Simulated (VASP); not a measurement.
The system is GeSb2Te4.

```
CELL_PARAMETERS angstrom
-2.97161 2.97161 5.97199
2.97161 -2.97161 5.97199
2.97161 2.97161 -5.97199
ATOMIC_POSITIONS crystal
Ge 0.00000 0.00000 0.00000
Sb 0.75000 0.25000 0.50000
Sb 0.25000 0.75000 0.50000
Te 0.40000 0.40000 0.54000
Te 0.60000 0.14000 0.00000
Te 0.86000 0.86000 0.46000
Te 0.14000 0.60000 0.00000
```

The cell was built by a generator and needn't be a form met in nature.

| Item | Value |
| --- | --- |
| Program | VASP 6.6.1 |
| Task | relaxation of cell and atoms |
| Functional | PBE |
| Potentials or basis | VASP PAW PBE potentials, release 64 (Ge_d, Sb, Te) |
| Cutoff | 520 eV |
| k mesh | 3 × 3 × 3 |
| Occupations | gaussian, width 0.15 eV |
| Spin | no spin polarisation |

At the start: pressure 25.0 GPa; volume 30.13 Å³/atom.

Q: Where does the relaxation end?

A: Over 11 steps the energy falls by 908.9 meV/atom and the volume is 41.93 Å³/atom (+39.2 %); space group I-42m (No. 121, to 0.05 Å).

Step by step:
```
step  energy change (eV)  largest force (eV/Å)  pressure (GPa)  volume (Å³)
   1              0.0000                4.0968           25.03       210.94
   2             -4.3992                0.8877           -5.69       389.59
   3             -6.1656                0.4844           -0.52       305.15
   4             -6.1689                0.5007           -0.21       303.04
   5             -6.2159                0.4433           -0.35       301.18
   6             -6.3197                0.2643            0.04       295.62
   7             -6.3140                0.3023            0.80       284.64
   8             -6.3555                0.1167            0.31       290.60
   9             -6.3557                0.1128            0.38       290.09
  10             -6.3555                0.0807           -0.58       297.19
  11             -6.3621                0.0551            0.02       293.54
```

Final structure:
```yaml
crystal:
  lattice:
    - [-3.37537, 3.37537, 6.44124]
    - [3.37537, -3.37537, 6.44124]
    - [3.37537, 3.37537, -6.44124]
  atoms:
    - { symbol: Ge, position: [0.00000, 0.00000, 0.00000] }
    - { symbol: Sb, position: [0.75000, 0.25000, 0.50000] }
    - { symbol: Sb, position: [0.25000, 0.75000, 0.50000] }
    - { symbol: Te, position: [0.37472, 0.37472, 0.53084] }
    - { symbol: Te, position: [0.62528, 0.15613, 0.00000] }
    - { symbol: Te, position: [0.84387, 0.84387, 0.46916] }
    - { symbol: Te, position: [0.15613, 0.62528, 0.00000] }
```

Caveat: the k mesh is coarse (spacing up to 0.50 Å⁻¹), so the values aren't converged; the volume moved by over 15 % at a fixed basis, so the end points are rough.

The PBE cell relaxation behind this (7 atoms in its input) took 99 s on 4 MPI ranks of Intel Xeon 6975P-C (Granite Rapids). The command was `mpirun -np 4 vasp_std > vasp.out`. The host was shared with other jobs.
